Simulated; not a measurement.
# CuF2, rutile type: from the start to rest, part 2 of 2

Wanted: the geometry at rest of CuF2, rutile type (a known structure type filled with other elements, at an estimated volume), relaxing cell and atoms, and its electronic structure there.

DFT, r2SCAN, with U_eff = 5.34 eV on Cu d, collinear spin, plane waves, PAW. Relaxing cell and atoms. The steps go on from the part before.

## 4. Density of states

Counts of states in windows (eV from the Fermi level; tetrahedra), total and projected:

| from | to | total | up | down | Cu d | F p |
| --- | --- | --- | --- | --- | --- | --- |
| -6.0 | -5.5 | 3.54 | 1.77 | 1.77 | 2.21 | 1.26 |
| -5.5 | -5.0 | 2.40 | 1.20 | 1.20 | 1.12 | 1.18 |
| -5.0 | -4.5 | 3.65 | 1.82 | 1.82 | 1.18 | 2.38 |
| -4.5 | -4.0 | 3.44 | 1.72 | 1.72 | 1.34 | 2.02 |
| -4.0 | -3.5 | 4.15 | 2.08 | 2.08 | 1.08 | 2.98 |
| -3.5 | -3.0 | 5.84 | 2.92 | 2.92 | 0.82 | 4.96 |
| -3.0 | -2.5 | 2.02 | 1.01 | 1.01 | 0.43 | 1.56 |
| -2.5 | -2.0 | 2.12 | 1.06 | 1.06 | 0.72 | 1.36 |
| -2.0 | -1.5 | 0.30 | 0.15 | 0.15 | 0.12 | 0.18 |
| -1.5 | -1.0 | 0.00 | 0.00 | 0.00 | 0.00 | 0.00 |
| -1.0 | -0.5 | 0.00 | 0.00 | 0.00 | 0.00 | 0.00 |
| -0.5 | 0.0 | 0.00 | 0.00 | 0.00 | 0.00 | 0.00 |
| 0.0 | 0.5 | 0.00 | 0.00 | 0.00 | 0.00 | 0.00 |
| 0.5 | 1.0 | 0.00 | 0.00 | 0.00 | 0.00 | 0.00 |
| 1.0 | 1.5 | 0.00 | 0.00 | 0.00 | 0.00 | 0.00 |
| 1.5 | 2.0 | 0.13 | 0.07 | 0.07 | 0.11 | 0.01 |
| 2.0 | 2.5 | 1.87 | 0.93 | 0.93 | 1.53 | 0.26 |
| 2.5 | 3.0 | 0.00 | 0.00 | 0.00 | 0.00 | 0.00 |
| 3.0 | 3.5 | 0.00 | 0.00 | 0.00 | 0.00 | 0.00 |
| 3.5 | 4.0 | 0.01 | 0.00 | 0.00 | 0.00 | 0.00 |
| 4.0 | 4.5 | 0.06 | 0.03 | 0.03 | 0.00 | 0.00 |

On the mesh the valence top lies at -1.85 eV and the conduction bottom at 1.80 eV on this scale.

## 5. Charges and moments

Gathered by element (positive charge: electrons given up): Löwdin charges also hold the electrons that the projection spills.

| element | atoms | Bader charge (e) | Bader volume (Å³) | Löwdin charge (e) | Bader moment, size (μB) |
| --- | --- | --- | --- | --- | --- |
| Cu | 2 | +1.50 | 8.8 | +1.49 | 0.86 |
| F | 4 | -0.75 | 12.4 | -0.67 | 0.02 |

The Löwdin projection spills 0.4 % of the electrons and depends on the orbitals chosen; where it disagrees with Bader's partition, neither is an observable.

Occupation eigenvalues of the Hubbard shells:

| atom | shell | spin | eigenvalues |
| --- | --- | --- | --- |
| Cu1 | d | up | 0.99 0.99 0.99 0.99 1.00 |
| Cu1 | d | down | 0.16 0.99 1.00 1.00 1.00 |
| Cu2 | d | up | 0.16 0.99 1.00 1.00 1.00 |
| Cu2 | d | down | 0.99 0.99 0.99 0.99 1.00 |

The main site moments: Cu1 up, Cu2 down.

## 6. Real-space fields

Maps in the plane spanned by a and b at height 0.500 along c (axes of the input's cell), one cell: a runs left to right (14 points from zero), b bottom to top (14 points), 90° apart. These are the smooth PAW fields, not the true ones near the nuclei.

Valence density. Ten steps from '0' (0.03 e/Å³) to '9' (70.30 e/Å³), finer at the low end (step k begins (100^(k/10) - 1)/99 of the way up):
```
01222000000000
02454100000000
02565200000000
02453100000000
00121123200000
00000257620000
00000379730000
00000267520000
00000023211210
00000000013542
00000000025652
00000000014542
00000000002221
00000000000000
```

ELF. Ten even steps from '0' (0.01) to '9' (0.93):
```
15888620000000
48878840000000
68747830000000
58878601100000
26886112210000
02430147421000
00001279721000
00001247410342
20000122116886
50000011068788
60000000387478
40000000488788
10000000268885
01465200025641
```

Atoms within 0.2 Å of the plane, in fractions of a and b: Cu at (0.50, 0.50), F at (0.79, 0.21), F at (0.21, 0.79).

## 7. Outcome

The summary covers parts 1 to 2.

| quantity | value |
| --- | --- |
| moves | 6 |
| energy gained | 91.7 meV/atom |
| largest move | 0.06 Å (F) |
| space group (0.01 Å), before / after | P4_2/mnm / P4_2/mnm |
| cell | a = 4.528 Å, b = 4.528 Å, c = 3.274 Å, α = 90.00°, β = 90.00°, γ = 90.00° |
| volume | 11.19 Å³/atom (-9.7 %) |
| pressure at the end | 0.02 GPa |
| gap (mesh) | 3.65 eV, indirect |
| least direct gap | 3.68 eV |
| Bader charges | Cu +1.50, F -0.75 e |
| net moment | 0.00 μB per cell |
| largest moment | 0.86 μB on Cu (Bader basin) |

What this shows: The volume shrank by 9.7 %, and the largest move of an atom is 0.06 Å apart from the change of the cell; the energy fell by 91.7 meV per atom. The shape changed more than that tells: the edges moved by -6, -6, +3 %. The run held to 8 symmetry operations, so a lower structure without them is not ruled out. It is gapped: 3.65 eV, with the least direct gap at 3.68 eV; within 0.7 eV of the edges the states project mainly on F p (64 %) and Cu d (35 %) below and Cu d (82 %) and F p (13 %) above. The moments, up to 0.86 μB on Cu, are compensated: the net moment is 0.00 μB per cell against 1.91 μB of absolute spin density. By Bader's partition Cu gives up most (+1.50 e) and F takes most (-0.75 e).

Limits of this run: one start, so the state may not be the lowest.

The run behind this (6 atoms in its input) took 3.2 min on 2 threads of AMD EPYC 7R43 (Zen 3), with a peak memory of 0.8 GiB. The command was `dft run input.yaml --threads 2 --pin off --max-ram 4096MiB --backend cpu --events-out ev --progress --plain --runs-dir out`. The host was shared, so the time is rough. The program was a development build.
